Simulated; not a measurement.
All numbers below come from DFT PBE, scalar-relativistic, plane waves, PAW. All cells share a 420 eV cutoff and Γ-centred k meshes spaced at most about 0.3 Å⁻¹ (about 0.25 or finer for metals, 2π included). Spin is collinear in cells that carry moments; the others ran without spin or lost their moments.

Each guess is relaxed in cell and atoms at zero pressure, on a coarse mesh first where it starts far from rest and then on a converged one. The steps can't lower the symmetry of the start, but it can rise. Energies are static (0 K, no zero-point motion).

Two unrelaxed guesses for Mg₃NbO₂:

A.

```
CELL_PARAMETERS angstrom
4.74127 0.00000 0.00000
-2.37064 4.10606 0.00000
0.00000 0.00000 4.21293
ATOMIC_POSITIONS crystal
Mg 0.51977 0.48023 0.50000
Mg 0.51977 0.03954 0.50000
Mg 0.96046 0.48023 0.50000
Nb 0.33333 0.66667 0.00000
O 0.33333 0.66667 0.50000
O 0.00000 0.00000 0.00000
```

B.

```
CELL_PARAMETERS angstrom
5.19865 0.00000 0.00000
-2.59932 4.50216 0.00000
0.00000 0.00000 4.11425
ATOMIC_POSITIONS crystal
Mg 0.50000 0.00000 0.50000
Mg 0.00000 0.50000 0.50000
Mg 0.50000 0.50000 0.50000
Nb 0.00000 0.00000 0.50000
O 0.33333 0.66667 0.50000
O 0.66667 0.33333 0.50000
```

Question: Where do they end, and which end is lower?

Answer: B ends lower, by 0.94 eV/atom. A: P-6m2 at 13.7 Å³/atom → P-6m2 at 23.5 Å³/atom; B: P6/mmm at 16.0 Å³/atom → P6/mmm at 19.4 Å³/atom. Counting O atoms around Mg and Nb (those within 1.25 times the shortest such distance or 1.15 times the sum of covalent radii; the shortest distance is added where it is long for a bond), the end of A has Mg 1, Nb 2 and the end of B has Mg 2, Nb 6 from 3.8 Å. End of A. Conventional cell: a = 6.359 Å, c = 4.029 Å. Mg is surrounded by 1 O at 2.07 Å, 2 Mg at 2.77 Å, 2 Nb at 2.89 Å, 2 Mg at 3.59 Å and 4 O at 3.77 Å; Nb is surrounded by 2 O at 2.01 Å, 6 Mg at 2.89 Å and 3 O at 3.67 Å; around O on its first site lie 2 Nb at 2.01 Å, 3 Mg at 2.07 Å and 8 O at 4.03–4.19 Å; 1 more site not described. End of B. Conventional cell: a = 6.558 Å, c = 3.120 Å. Mg is surrounded by 2 O at 1.89 Å, 6 Mg at 3.12–3.28 Å and 2 Nb at 3.28 Å; Nb has 2 Nb at 3.12 Å, 6 Mg at 3.28 Å and 6 O at 3.79 Å; around O lie 3 Mg at 1.89 Å, 2 O at 3.12 Å, 6 Mg at 3.65 Å, 3 Nb at 3.79 Å and 3 O at 3.79 Å.

Ends held by symmetry can be saddle points. Neither end is the lowest form computed: that has space group P6/mmm (No. 191) and lies 0.45 eV/atom below the better end. In P-6m2 an odd number of electrons in the primitive cell allows no gap without spin; a larger cell or a magnetic state could open one. A magnetic state wasn't ruled out in cells without spin, among them P-6m2. The magnetic state reached may not be the lowest. Some candidate types were left out of the draw beforehand, so a known form may be missing.
